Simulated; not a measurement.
**MgTe (P6_3mc): cell relaxations under several functionals in Python**

Aim: cell relaxations under several functionals, for MgTe (P6_3mc), run from a script.

All numbers are computed with an electronic-structure code through its Python package. The levels of theory stand in the script.

## (1) The structure

The structure is hexagonal, space group P6_3mc (No. 186). Conventional cell: a = 4.520 Å, b = 4.520 Å, c = 7.330 Å, α = 90.00°, β = 90.00°, γ = 120.00°. Mg (site symmetry 3m) has 4 Te at 2.74 to 2.82 Å as nearest neighbours. Te (site symmetry 3m) is surrounded by 4 Mg at 2.74 to 2.82 Å.

The script reads mgte.vasp:

```text
MgTe
1.0
   4.52000000    0.00000000    0.00000000
  -2.26000000    3.91443483    0.00000000
   0.00000000    0.00000000    7.33000000
Mg Te
2 2
Direct
   0.33333333    0.66666667    0.00000000
   0.66666667    0.33333333    0.50000000
   0.33333333    0.66666667    0.38500000
   0.66666667    0.33333333    0.88500000
```

## (2) Script

File lattice_mgte.py:

```python
"""How the lattice of MgTe depends on the functional."""

import dft
from ase.io import read
import numpy as np

K_DENSITY = 1.5
OCCUPATIONS = "Fixed"

def edges_and_angles(cell):
    cell = np.asarray(cell)
    a, b, c = np.linalg.norm(cell, axis=1)
    cosines = cell[1] @ cell[2] / (b * c), cell[0] @ cell[2] / (a * c), cell[0] @ cell[1] / (a * b)
    return (a, b, c, *np.degrees(np.arccos(cosines)))


def main() -> None:
    atoms = read("mgte.vasp", format="vasp")
    crystal = dft.Crystal.from_ase(atoms)

    calculation = (
        crystal.calculation()
        .scf(self_checks="high")
        .basis(17 * dft.Ha, density_ratio=8)
        .kpoints(density=K_DENSITY)
        .occupations(OCCUPATIONS)
        .accuracy("low")
        .initial_density(normalization="cell")
        .relax(cell=True)
    )

    levels = [("pbe", "d3bj"), ("pbe", "d4"), ("lda", "none")]
    print("level            a       b       c    alpha   beta  gamma  V/atom  steps")
    for name, dispersion in levels:
        seen = []
        run = calculation.functional(name, dispersion=dispersion).session().plan()
        result = run.execute(on_event=lambda e: seen.append(e) if e["event"] == "relax_step" else None)
        cell = result.lattice.cell_ang
        label = name if dispersion == "none" else f"{name}+{dispersion}"
        print("{:13s} {:7.4f} {:7.4f} {:7.4f} {:6.2f} {:6.2f} {:6.2f}".format(label, *edges_and_angles(cell)), f"{abs(np.linalg.det(cell)) / len(result.lattice.sites):7.3f} {len(seen):5d}")


if __name__ == "__main__":
    main()
```

## (3) Launch

Run with:

```
$ python lattice_mgte.py
```

**Question.** Rank the levels of theory by the volume of the relaxed cell.

As calculated:

| quantity | value |
| --- | --- |
| runs compared | 3 |
| relaxed volume | 32.51 (lda) to 33.33 Å³/atom (pbe d4) |
| gap on the mesh | 2.28 (run 3) to 2.44 eV (run 1) |

From smallest to largest: LDA (32.51 Å³ an atom, +0.3 % against the start), PBE+D3BJ (33.16 Å³ an atom, +2.3 % against the start) and PBE+D4 (33.33 Å³ an atom, +2.8 % against the start). The spread is 2.5 % in volume. In run 1, over 3 moves the cell grew by 2.3 % in volume, and the space group stayed P6_3mc. In run 3, the volume grew by 0.3 % over 3 moves, and the space group stayed P6_3mc. Caveats:
- Energy and stress may still move on a finer k-point mesh. Measured lattice constant c of MgTe: 7.39 Å (300 K; a printed reference work, data compilation). This calculation gives 7.277 Å (-1.5 %). The calculation is for a static lattice.

**Sources of the measured values.**

From a printed reference work, data compilation, for a bulk crystal of MgTe at 300 K: lattice constant c 7.39 Å.

Cost: 4 timed runs behind this (inputs of 4 atoms) took 8.7 to 49 s of wall time each, on one thread of Arm Neoverse V2. The hosts were shared, so the times are rough. The program was a development build.
